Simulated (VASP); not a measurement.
Set up this calculation in VASP 6.6.1, as the native input.

| Property | Result |
| --- | --- |
| Task | single point |
| Functional | PBE |
| Potentials or basis | VASP PAW PBE potentials, release 64 (Li_sv, O) |
| Cutoff | 520 eV |
| k mesh | 9 × 9 × 4 |
| Occupations | gaussian, width 0.1 eV |
| Spin | no spin polarisation |
| Dipole correction | no |
| Further INCAR settings | ALGO = Normal; EDIFF = 1e-06; NBANDS = 17 |

The structure of LiO lies in POSCAR:

```
LiO
1.0
    2.5916410542      0.0000000000      0.0000000000
   -1.2958205271      2.2444269905      0.0000000000
    0.0000000000      0.0000000000      5.5375959626
Li O
2 2
Direct
    0.0000000000      0.0000000000      0.0000000000
    0.0000000000      0.0000000000      0.5000000000
    0.3333333333      0.6666666667      0.7500000000
    0.6666666667      0.3333333333      0.2500000000
```

The cell was built by a generator and needn't be a form met in nature.

The input as run:

INCAR

```
SYSTEM = LiO
ALGO = Normal
EDIFF = 1E-6
ENCUT = 520
GGA = PE
ISIF = 2
ISMEAR = 0
LASPH = .True.
LCHARG = .False.
LREAL = .False.
LWAVE = .False.
NBANDS = 17
NELM = 80
PREC = Accurate
SIGMA = 0.1
```

KPOINTS

```
k-points
0
Gamma
  9 9 4
  0 0 0
```

Potentials or basis: VASP PAW PBE potentials, release 64 (Li_sv, O).

Launch:

```console
$ cat potpaw_PBE.64/Li_sv/POTCAR potpaw_PBE.64/O/POTCAR > POTCAR
$ mpirun -np 1 vasp_std > vasp.out
```

It gave:

- Band gap on the k mesh: none (metal or under the smearing width)

Run time: 11 s on 1 thread of Intel(R) Xeon(R) Platinum 8488C (Sapphire Rapids) (shared host), peak memory 0.14 GiB.
